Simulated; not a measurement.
The system is HgS.

```
Hg S
1.0
     3.64617    0.00000    0.00000
    -1.82308    3.15767    0.00000
     0.00000    0.00000    5.86498
Hg S
1 1
Cartesian
  0.0000 2.1051 0.0000
  1.8231 1.0526 2.9325
```

The cell was built by a generator and needn't be a form met in nature.

```yaml
Program: an electronic-structure code
Task: relaxation of cell and atoms
Functional: RPBE
Dispersion: D4
Potentials_or_basis: built-in PAW
Cutoff: "420 eV (not typed: the program's choice for these potentials)"
k_mesh: 8 × 8 × 5
Occupations: fermi-dirac, width 0.05 eV
Spin: no spin polarisation
```

At the start: volume 33.76 Å³/atom.

Question: Where does the relaxation end?

Answer: It ends after 14 steps and the volume is 21.12 Å³/atom (-37.4 %); space group P-6m2 (No. 187, to 0.05 Å).

Step by step:
```tsv
step	energy change (eV)	largest force (eV/Å)	volume (Å³)
1	0.0000	0.0000	67.53
2	-0.4347	0.0000	59.29
3	-0.8429	0.0000	51.99
4	-1.1582	0.0000	46.02
5	-1.3536	0.0000	41.94
6	-1.5194	0.0000	39.65
7	-1.7218	0.0000	38.78
8	-1.9461	0.0000	38.18
9	-2.1226	0.0000	40.08
10	-2.1514	0.0000	41.53
11	-2.1594	0.0000	41.97
12	-2.1598	0.0000	42.24
13	-2.1598	0.0000	42.25
14	-2.1586	0.0000	42.25
```

Final structure:
```
Hg S
1.0
     3.73358    0.00000    0.00000
    -1.86679    3.23338    0.00000
     0.00000    0.00000    3.49957
Hg S
1 1
Direct
  0.33333 0.66667 0.00000
  0.66667 0.33333 0.50000
```

Caveat: the volume moved by over 15 %; the plane-wave basis is chosen anew once the cell has moved, so the energies of steps on either side of that aren't comparable; the PAW data sets come from PBE, with cores solved anew for the run's functional, which leaves a small shift of forces and pressure.

Run time: the RPBE+D4 cell relaxation behind this (2 atoms in its input) needed 12 s of wall time on 2 threads of Intel Xeon 6975P-C (Granite Rapids), with a peak memory of 0.39 GiB. Launch command: `dft run input.yaml --threads 2 --pin off --max-ram 5632MiB --backend cpu --events-out ev --progress --plain --runs-dir out`. The host was shared with other jobs. The program was a development build.
